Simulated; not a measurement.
# Al2GaN3: the band gap up the ladder of functionals

An exercise on one series of results from a longer session: the logs are not shown, and one member is left open.

Code: an electronic-structure code. PAW datasets, plane waves. Note: simulated data, non-magnetic, for a generated structure that need not be the stable one.

### Starting point

The cell was relaxed beforehand with r2SCAN.

It is orthorhombic, Imm2 (No. 44); conventional cell a = 3.121 Å, b = 9.361 Å, c = 4.409 Å, 10.73 Å³ an atom. Near Al stand 4 N at 1.89 Å; near N stand 3 Al at 1.89 Å and 1 Ga at 1.96 Å; near Ga stand 4 N at 1.94–1.96 Å; near N stand 2 Al at 1.89 Å and 2 Ga at 1.94 Å.

As a file:

```
Al N Ga
1.0
    -1.56047    4.68059    2.20437
     1.56047   -4.68059    2.20437
     1.56047    4.68059   -2.20437
Al N Ga
2 3 1
Direct
  0.66728 0.99972 0.66756
  0.33217 0.99972 0.33244
  0.42730 0.25653 0.17078
  0.08575 0.25653 0.82922
  0.73714 0.23714 0.50000
  0.00035 0.00035 0.00000
```

Set-up of the first run:

Input file input.yaml:

```yaml
crystal:
  lattice:
    - [-1.5604687116, 4.680593674, 2.2043680929]
    - [1.5604687116, -4.680593674, 2.2043680929]
    - [1.5604687116, 4.680593674, -2.2043680929]
  atoms:
    - { symbol: Al, position: [0.6672832184, 0.9997249199, 0.6675582985] }
    - { symbol: "N", position: [0.4273046842, 0.2565273239, 0.1707773604] }
    - { symbol: Al, position: [0.3321666214, -0.0002750801, 0.3324417015] }
    - { symbol: "N", position: [0.0857499635, 0.2565273239, 0.8292226396] }
    - { symbol: Ga, position: [0.0003515087, 0.0003515087, 0.0] }
    - { symbol: "N", position: [0.7371440038, 0.2371440038, 0.5] }
kpoints:
  mp_grid: { grid: [10, 10, 10] }
  band_path:
    path:
      - [[0.0, 0.0, 0.0], [0.5, -0.5, 0.5], [0.2777874219875, -0.2777874219875, 0.7222125780125]]
      - [[-0.2777874219875, 0.2777874219875, 0.2777874219875], [0.0, 0.0, 0.0], [0.3054506138786, 0.3054506138786, -0.3054506138786]]
      - [[0.6945493861214, -0.3054506138786, 0.3054506138786], [0.5, -0.5, 0.5]]
      - [[0.0, 0.0, 0.0], [2.301360718518e-17, 0.5, -2.301360718518e-17], [0.25, 0.25, 0.25], [0.5, -1.232588927553e-17, 4.766538573623e-17], [0.0, 0.0, 0.0], [5.187749855628e-17, -5.187749855628e-17, 0.5], [0.25, 0.25, 0.25]]
    npoints: 10
hamiltonian:
  xc: pbe
scf:
  occupations: { method: fermi_dirac, width: 0.02 }
  n_extra_bands: 5
output:
  forces: true
  stress: true
  eigenvalues: true
```

Launch:

```console
$ dft run input.yaml --threads 4 --pin off --max-ram 6451MiB --backend cpu --events-out ev --progress --plain --runs-dir out
```

Among the steps run: Band structure with PBE; r2SCAN; HSE06 at the same geometry; Single point with PBE+SOC; PBE0 at the same geometry.

One of the session's tables, all rows but one given; the rest of the session is left out.

| level | gap (eV) |
| --- | --- |
| PBE | 3.26 |
| r2SCAN | 3.82 |
| HSE06 | 4.51 |
| PBE+SOC | 3.26 |
| PBE0 | ? |

**Question.** Estimate the row for PBE0.

**Answer.** gap (eV): 5.24. In the column «gap (eV)» it is the highest.

Meshes: PBE 10×10×10, r2SCAN 10×10×10, HSE06 6×6×6, PBE+SOC 10×10×10, PBE0 6×6×6

What this shows: The gap runs from 3.26 eV (PBE+SOC) to 5.24 eV (PBE0). Against HSE06, PBE is short by 1.25 eV, at 72 % of it, and r2SCAN 85 %. PBE0 lies 0.73 eV above HSE06, which differs from it by screening the long-range exchange. The levels disagree on whether the gap is direct.

To keep in mind: Warnings in the runs' records: stress exchange threshold loose, stress scf threshold loose.

Run times: 5 timed runs behind this (inputs of 6 atoms) needed 8.3 s to 1.7 min of wall time each (median 47 s), on 4 threads of Arm Neoverse V2. Of these: PBE band structure, 8.3 s; r2SCAN single point, 15 s; PBE0 single point, 95 s; HSE06 single point, 1.7 min. Each time covers all that its run computed. The hosts were shared with other jobs. The program was a development build.
